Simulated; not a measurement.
# Two states of TiO

```
Ti O
1.0
     4.58862    2.29431    2.29431
     2.29431    4.58862    2.29431
     2.29431    2.29431    4.58862
Ti O
2 2
Direct
  0.00000 0.00000 0.00000
  0.50000 0.50000 0.50000
  0.25000 0.25000 0.25000
  0.75000 0.75000 0.75000
```

Level: PBE; 420 eV; 6×6×6 Γ-centred mesh; fermi-dirac occupations (width 0.0545 eV); the program, fixed geometry.

State A: Ti1 up, Ti2 down (collinear spin). State B: no moments (collinear spin).

Which state is lower, and how do they differ?

State A is lower by 12.2 meV an atom at zero smearing; in free energy at this smearing B lies +11.3 meV an atom from A.

```json
{"state": "A", "free energy (meV/atom)": "0.0", "largest moment in a small sphere (μB)": "0.84", "net moment (μB/cell)": "0.00", "gap on mesh (eV)": "metal", "pressure (GPa)": "-25.4", "largest force (eV/Å)": "0.00"}
{"state": "B", "free energy (meV/atom)": "11.3", "largest moment in a small sphere (μB)": "0.00", "net moment (μB/cell)": "0.00", "gap on mesh (eV)": "metal", "pressure (GPa)": "-28.6", "largest force (eV/Å)": "0.00"}
```

Origin: a known structure type with other elements, at an estimated volume, so it need not be a known compound. Caveats: the k mesh is coarse if the cell is a metal; atoms or cell far from equilibrium; correlation that this level lacks may open a gap in such a compound.

Of two timed runs behind this (inputs of 4 atoms), the shorter took 24 s of wall time and the longer 71 s, on one thread (processor not recorded). The program was a development build.
